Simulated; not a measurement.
## 4 guesses for P and where they end

The calculation used DFT PBE, scalar-relativistic, plane waves, PAW. Settings: cutoff 420 eV, Γ-centred meshes spaced at most about 0.3 Å⁻¹, and about 0.25 Å⁻¹ or finer for metals (2π included), Gaussian smearing. No spin polarisation in the final relaxations.

Each guess was relaxed in cell and atoms at zero pressure, within the symmetry of its start. Temperature and zero-point effects are left out. Coordination counts all near atoms (those within 1.25 times the shortest such distance or 1.15 times the sum of covalent radii, 1.27 where that leaves under three; a plus sign parts nearer from farther groups; the shortest distance is added where it exceeds 1.18 times the sum of covalent radii; a slash parts the counts of unlike sites).

```json
{"guess": "1", "made from": "random cell", "start group": "P4/mbm", "V start (Å³/atom)": "17.9", "end group": "Pm-3m (simple cubic)", "V end (Å³/atom)": "14.6", "coordination at the end": "P 6", "gap on mesh (eV)": "0", "E over the lowest end (meV/atom)": "0"}
{"guess": "2", "made from": "random cell", "start group": "P-6m2", "V start (Å³/atom)": "34.7", "end group": "P-6m2", "V end (Å³/atom)": "24.7", "coordination at the end": "P 1+3/6", "gap on mesh (eV)": "0", "E over the lowest end (meV/atom)": "547"}
{"guess": "3", "made from": "one element on all sites of the HoCu5 type", "start group": "Fd-3m", "V start (Å³/atom)": "19.0", "end group": "Fd-3m", "V end (Å³/atom)": "15.0", "coordination at the end": "P 6+6/16 from 2.9 Å", "gap on mesh (eV)": "0", "E over the lowest end (meV/atom)": "849"}
{"guess": "4", "made from": "random cell", "start group": "Cmmm", "V start (Å³/atom)": "20.4", "end group": "?", "V end (Å³/atom)": "?", "coordination at the end": "?", "gap on mesh (eV)": "?", "E over the lowest end (meV/atom)": "?"}
```

Guess 4 as it starts:

```cif
data_structure
_symmetry_space_group_name_H-M 'Cmmm'
_symmetry_Int_Tables_number 65
_cell_length_a 2.9520
_cell_length_b 5.2601
_cell_length_c 2.6272
_cell_angle_alpha 90.000
_cell_angle_beta 90.000
_cell_angle_gamma 90.000
_cell_volume 40.79
loop_
_atom_site_label
_atom_site_type_symbol
_atom_site_symmetry_multiplicity
_atom_site_Wyckoff_symbol
_atom_site_fract_x
_atom_site_fract_y
_atom_site_fract_z
_atom_site_occupancy
P1 P 2 a 0.00000 0.00000 0.00000 1
```

Problem. Predict the end of this guess and its energy over the lowest end.

Solution. It ends in space group Cmmm (No. 65), with a = 2.506 Å, b = 4.803 Å, c = 2.456 Å, 14.8 Å³/atom and no gap. It lies 0.34 eV/atom over the lowest end, above guess 1 and below guess 2. Counting all near atoms, this end has P 8 and the lowest (guess 1) has P 6.

```cif
data_structure
_symmetry_space_group_name_H-M 'Cmmm'
_symmetry_Int_Tables_number 65
_cell_length_a 2.5061
_cell_length_b 4.8030
_cell_length_c 2.4560
_cell_angle_alpha 90.000
_cell_angle_beta 90.000
_cell_angle_gamma 90.000
_cell_volume 29.56
loop_
_atom_site_label
_atom_site_type_symbol
_atom_site_symmetry_multiplicity
_atom_site_Wyckoff_symbol
_atom_site_fract_x
_atom_site_fract_y
_atom_site_fract_z
_atom_site_occupancy
P1 P 2 a 0.00000 0.00000 0.00000 1
```

Weakly bound directions are ill-defined at this level, which has no dispersion term (P-6m2), and this can change margins and order among such cells. Cells relaxed within their symmetry can be saddle points. The part of the Crystallography Open Database at hand lists P in space groups No. 2, 13, 64, 123; no cell shown has one of them. Some types were kept out of the candidates beforehand, so the set may lack a known form.

Time and hardware: 4 of the runs behind this (PBE cell relaxation) needed 46 s to 4.4 min of wall time each, on one thread of Arm Neoverse N1. Launch command: `dft run input.yaml --threads 1 --pin off --max-ram 2560MiB --backend cpu --events-out ev --progress --plain --runs-dir out`. The hosts were shared with other jobs. The program was a development build.
